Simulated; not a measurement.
## Relaxing gold (simple cubic)

The calculation used DFT, RPBE, plane waves (420 eV) with PAW, scalar-relativistic. The PAW files were generated under PBE, with cores re-solved for the functional.

k-point mesh 12×12×12, Fermi-Dirac smearing 0.1 eV, no spin polarisation. Cell and atoms relax.

Starting structure:

```cif
data_structure
_symmetry_space_group_name_H-M 'P 1'
_symmetry_Int_Tables_number 1
_cell_length_a 2.6359
_cell_length_b 2.6359
_cell_length_c 2.6359
_cell_angle_alpha 90.000
_cell_angle_beta 90.000
_cell_angle_gamma 90.000
_cell_volume 18.31
loop_
_atom_site_label
_atom_site_type_symbol
_atom_site_fract_x
_atom_site_fract_y
_atom_site_fract_z
_atom_site_occupancy
Au1 Au 0.00000 0.00000 0.00000 1
```

Question: The pressure at the start is 22.4 GPa. By how much does the volume change?

Answer: From 18.31 to 21.46 Å³ per atom, 17.2 %. The final cell has a = 2.779 Å.

Question: How much energy does the relaxation gain?

Answer: 184.8 meV per atom.

Path of the relaxation (the plane waves are chosen anew near the end, which can shift the energy a little):

| step | E − E(final) (meV/atom) | V (Å³/atom) | P (GPa) | max force (eV/Å) |
| --- | --- | --- | --- | --- |
| 0 | 184.82 | 18.314 | 22.43 | 0.000 |
| 1 | 2.38 | 21.125 | 1.51 | 0.000 |
| 2 | 1.04 | 21.361 | 0.44 | 0.000 |
| 3 | 0.94 | 21.464 | 0.00 | 0.000 |
| 4 | 0.00 | 21.464 | 0.01 | 0.000 |

The RPBE relaxation behind this took 3 s of wall time on 2 threads (processor not recorded). The program was a development build.
